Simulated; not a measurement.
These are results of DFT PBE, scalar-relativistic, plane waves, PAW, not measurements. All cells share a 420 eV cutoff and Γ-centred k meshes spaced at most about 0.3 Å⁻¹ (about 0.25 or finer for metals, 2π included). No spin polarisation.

Each guess is relaxed in cell and atoms at zero pressure, on a coarse mesh first where it starts far from rest and then on a converged one. The steps can't lower the symmetry of the start, but it can rise. Energies are static (0 K, no zero-point motion).

Two unrelaxed guesses for AlGe6S:

A.

```
CELL_PARAMETERS angstrom
5.44297 0.00000 0.00000
0.00000 5.44297 0.00000
0.00000 0.00000 5.44297
ATOMIC_POSITIONS crystal
Al 0.50000 0.50000 0.50000
Ge 0.00000 0.50000 0.74095
Ge 0.50000 0.25905 0.00000
Ge 0.74095 0.00000 0.50000
Ge 0.00000 0.50000 0.25905
Ge 0.50000 0.74095 0.00000
Ge 0.25905 0.00000 0.50000
S 0.00000 0.00000 0.00000
```

B.

```
CELL_PARAMETERS angstrom
0.00000 4.30784 4.30784
4.30784 0.00000 4.30784
4.30784 4.30784 0.00000
ATOMIC_POSITIONS crystal
Al 0.00000 0.00000 0.00000
Ge 0.74459 0.25541 0.25541
Ge 0.25541 0.74459 0.74459
Ge 0.25541 0.74459 0.25541
Ge 0.74459 0.25541 0.74459
Ge 0.25541 0.25541 0.74459
Ge 0.74459 0.74459 0.25541
S 0.50000 0.50000 0.50000
```

Question: Do they relax into the same structure? If not, which is lower?

Answer: No. A ends lower, by 0.62 eV/atom. A: Pm-3 at 20.2 Å³/atom → Pm-3 at 19.2 Å³/atom; B: Fm-3m at 20.0 Å³/atom → Fm-3m at 30.4 Å³/atom. Counting Ge or S atoms around Al (for each partner element, those within 1.25 times its shortest distance or 1.15 times the sum of covalent radii, where it is the nearest in units of that sum or under 1.3; the shortest distance is added where it is long for a bond), the end of A has Al 12 from 3.0 Å and the end of B has Al 6. End of A. Conventional cell: a = 5.357 Å. Around Al lie 12 Ge at 3.00 Å; Ge is surrounded by 2 Ge at 2.65–2.71 Å, 2 S at 2.99 Å, 2 Al at 3.00 Å and 8 Ge at 3.28 Å; around S lie 12 Ge at 2.99 Å. End of B. Conventional cell: a = 9.906 Å. Al has 6 Ge at 2.51 Å; Ge has 1 S at 2.45 Å and 1 Al at 2.51 Å; S is surrounded by 6 Ge at 2.45 Å.

Ends held by symmetry can be saddle points. Even the lowest of the cells shown lies +0.36 eV/atom against the elements. Some types were kept out of the candidates beforehand, so the set may lack a known form.
